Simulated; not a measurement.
What a trial cell of Pb3O relaxes into

Computed with DFT PBE, scalar-relativistic, plane waves, PAW.

Pb3O was placed on the anti-ReO3 structure type (Pm-3m, No. 221), with O in place of Re, Pb in place of O, at a guessed volume.

Input of the last, converged step (default PAW datasets):

```yaml
crystal:
  lattice:
    - [5.0190830415, 0.0, 0.0]
    - [0.0, 5.0190830415, 0.0]
    - [0.0, 0.0, 5.0190830415]
  atoms:
    - { symbol: Pb, position: [0.5, 0.0, 0.0] }
    - { symbol: Pb, position: [0.0, 0.5, 0.0] }
    - { symbol: Pb, position: [0.0, 0.0, 0.5] }
    - { symbol: O, position: [0.0, 0.0, 0.0] }
basis:
  ecutwfc: 420
kpoints:
  mp_grid: { grid: [10, 10, 10] }
hamiltonian:
  xc: pbe
scf:
  occupations: { method: gaussian, width: 0.1 }
output:
  forces: true
  stress: true
  eigenvalues: true
  write_density: true
  write_potential: true
  elf: true
  volumetric_format: npy
relax:
  adjacent_minimum: "off"
  f_tol: 0.01
  max_steps: 80
  cell: { stress_tol: 0.05 }
```

Launched as:

```bash
dft run input.yaml --threads 1 --pin off --max-ram 2560MiB --backend cpu --events-out ev --progress --plain --runs-dir out
```

The run took 45 s on 1 thread of Arm Neoverse V2 (shared host), peak memory 0.47 GiB.

The program printed at the end:

```
SCF converged after 6 iterations
Free energy (F): -36284.700003 eV
Harris-Foulkes:  -36284.700003 eV  (|F-HF|=0.00e0)
Internal energy: -36284.690587 eV  (E = F + TS)
E sigma→0 (E₀):  -36284.695295 eV
Entropy (-TS):   -0.009416 eV (-2.354 meV/atom)
Fermi energy:    7.203731 eV
--- Per-component energies (eV) ---
  E_band       = -272.707364
  E_kinetic    = 1035.325112
  E_local      = -4592.769788  (includes V_loc(G=0)·N_el)
  E_nonlocal   = 1097.869891
  E_hartree    = 1855.115205
  E_xc         = -734.137270
  E_vxc        = -488.630508  (∫ρ·V_xc dr)
  E_paw        = -31371.698362  (= ΣΔE_a)
  E_vpaw       = -1034.735051  (= ΣTr[D̂ρ^β])
  E_aug_tail   = 0.002482  (compensation charges beyond the density's cutoff)
  E_ewald      = -3574.397857
  E_smearing   = -0.009416  (= −TS)
  E_closure    = 0.000000  (closes the sum)
  Σ components = -36284.700003   (vs F -36284.700003, Δ=0.00e0)
--- Forces (eV/Å), atoms counted from 1 ---
  atom   1  Pb     0.00000000     0.00000000     0.00000000
  atom   2  Pb     0.00000000     0.00000000     0.00000000
  atom   3  Pb     0.00000000     0.00000000     0.00000000
  atom   4  O      0.00000000     0.00000000     0.00000000
  max |Σ_I F_I| component: 2.19e-28 eV/Å
--- Stress (GPa, compression-positive) ---
        0.002846       0.000000       0.000000
        0.000000       0.002846       0.000000
        0.000000       0.000000       0.002846
  P = ⅓ Tr σ = 0.0028 GPa (0.028 kbar)
--- Relaxed structure (3 steps of the walk, 3 accepted, 1 SCFs on fresh bases) ---
  F+E_penalty+E_count = -36284.70000259 eV   max|allowed force component| = 1.640e-28 eV/Å   (the final SCF, on the basis selected at the relaxed cell)
  cell:  # Å, volume = 128.2896 Å³
    - [5.043482, 0.000000, 0.000000]
    - [0.000000, 5.043482, 0.000000]
    - [0.000000, 0.000000, 5.043482]
  atoms:
    - { symbol: Pb, position: [0.500000, 0.000000, 0.000000] }
    - { symbol: Pb, position: [0.000000, 0.500000, 0.000000] }
    - { symbol: Pb, position: [0.000000, 0.000000, 0.500000] }
    - { symbol: O, position: [0.000000, 0.000000, 0.000000] }
```

Absolute energies hang on the potentials; compare differences alone.

The result has space group Pm-3m (No. 221). Pb is coordinated by 2 O at 2.52 Å; around O lie 6 Pb at 2.52 Å.

Against the elements it lies at -0.12 eV/atom. The zero of energy is the elements' standard structures at the same level (O₂ as a molecule); no fitted shifts are applied.

The k mesh leaves about 4 meV/atom of noise in metals. Spin–orbit coupling is left out.

A structure relaxed within its symmetry needn't be a true minimum.